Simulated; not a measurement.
Computed with DFT PBE, scalar-relativistic, plane waves, PAW. All cells share a 420 eV cutoff and Γ-centred k meshes spaced at most about 0.3 Å⁻¹ (2π included). No spin polarisation in the final relaxations.

These are static total energies at zero pressure.

Two forms of Sc5GaN6 were relaxed alike.

A.

```
Sc Ga N
1.0
     3.17426    0.00000    0.00000
     0.00000    3.17426    0.00000
     0.00000    0.00000   13.39935
Sc Ga N
5 1 6
Direct
  0.00000 0.00000 0.83131
  0.50000 0.50000 0.00000
  0.00000 0.00000 0.16869
  0.50000 0.50000 0.33884
  0.50000 0.50000 0.66116
  0.00000 0.00000 0.50000
  0.00000 0.00000 0.00000
  0.50000 0.50000 0.16850
  0.00000 0.00000 0.33784
  0.50000 0.50000 0.50000
  0.00000 0.00000 0.66216
  0.50000 0.50000 0.83150
```

B.

```
Sc Ga N
1.0
     6.35954    0.00000    0.00000
    -3.17977    5.50752    0.00000
     0.00000    0.00000    4.51208
Sc Ga N
5 1 6
Direct
  0.66667 0.33333 0.43816
  0.33333 0.66667 0.43816
  0.67460 0.00000 0.93880
  0.32540 0.32540 0.93880
  0.00000 0.67460 0.93880
  0.00000 0.00000 0.44599
  0.00000 0.00000 0.93008
  0.66667 0.33333 0.93665
  0.33333 0.66667 0.93665
  0.67833 0.00000 0.43597
  0.32167 0.32167 0.43597
  0.00000 0.67833 0.43597
```

Question: Which form is favoured at zero pressure, and by what margin per atom?

Answer: A is lower, by 50 meV/atom. A has Sc and Ga ordered on rock salt sites, space group P4/mmm (No. 123), 11.3 Å³/atom and a gap of 0.14 eV on its mesh; B has space group P31m (No. 157), 13.2 Å³/atom and a gap of 0.86 eV. Counting N atoms around Ga and Sc (those within 1.25 times the shortest such distance or 1.15 times the sum of covalent radii), A has Sc 6, Ga 6 and B has Sc 5, Ga 5. The denser one is the lower, and pressure would at first widen the difference. Both come from invented guesses.

Kohn–Sham gaps at this level usually fall short of measured ones. Cells relaxed within their symmetry can be saddle points.

Timing: of two of the runs behind this (PBE cell relaxation; inputs of 12 atoms), the shorter took 2.3 min of wall time and the longer 7.1 min, on one thread of Intel Xeon at 2.5 GHz (Skylake/Cascade Lake). Launch command: `dft run input.yaml --threads 1 --pin off --max-ram 2560MiB --backend cpu --events-out ev --progress --plain --runs-dir out`. The hosts were shared with other jobs. The program was a development build.
